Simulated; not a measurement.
Computed with DFT PBE, scalar-relativistic, plane waves, PAW. Settings: cutoff 420 eV, Γ-centred meshes spaced at most about 0.3 Å⁻¹, and about 0.25 Å⁻¹ or finer for metals (2π included), Gaussian smearing. No spin polarisation.

These are static total energies at zero pressure.

Task: Order these relaxed structures of Zn₂CdSe₃ by energy, lowest first, with the energy over the lowest of them.
A.

```
Zn Cd Se
1.0
     3.47117   -5.79365    0.00000
     3.47117    5.79365    0.00000
     0.00000    0.00000    3.71723
Zn Cd Se
2 1 3
Cartesian
  1.7356 -2.8968 1.8586
  1.7356 2.8968 1.8586
  0.0000 0.0000 0.0000
  3.4712 -3.2968 0.0000
  3.4712 3.2968 0.0000
  3.4712 0.0000 1.8586
```

B.

```
Zn Cd Se
1.0
    -2.72098    2.72098    5.21431
     2.72098   -2.72098    5.21431
     2.72098    2.72098   -5.21431
Zn Cd Se
2 1 3
Direct
  0.50000 0.00000 0.50000
  0.00000 0.50000 0.50000
  0.00000 0.00000 0.00000
  0.75576 0.75576 0.00000
  0.24424 0.24424 0.00000
  0.50000 0.50000 0.00000
```

C.

```
Zn Cd Se
1.0
     7.56031    0.00000    0.00000
    -3.78016    6.54742    0.00000
     0.00000    0.00000    3.02515
Zn Cd Se
2 1 3
Direct
  0.66667 0.33333 0.50000
  0.33333 0.66667 0.50000
  0.00000 0.00000 0.50000
  0.00000 0.50000 0.00000
  0.50000 0.50000 0.00000
  0.50000 0.00000 0.00000
```

Result: A (0 meV/atom), C (99 meV/atom), B (366 meV/atom). Forms: A Cmmm; C P6/mmm; B I4/mmm. Counting Se atoms around Cd and Zn (those within 1.25 times the shortest such distance or 1.15 times the sum of covalent radii, 1.27 where that leaves under three; the shortest distance is added where it exceeds 1.18 times the sum of covalent radii): A has Zn 4, Cd 2; C has Zn 6, Cd 12 from 4.1 Å; B has Zn 2, Cd 2. All come from invented guesses. The lowest form computed isn't among them: it has Zn and Cd ordered on wurtzite sites, space group Cmc2_1 (No. 36), 25.4 Å³/atom and lies 0.60 eV/atom below the best shown.

Cells relaxed within their symmetry can be saddle points. Some types were kept out of the candidates beforehand, so the set may lack a known form.
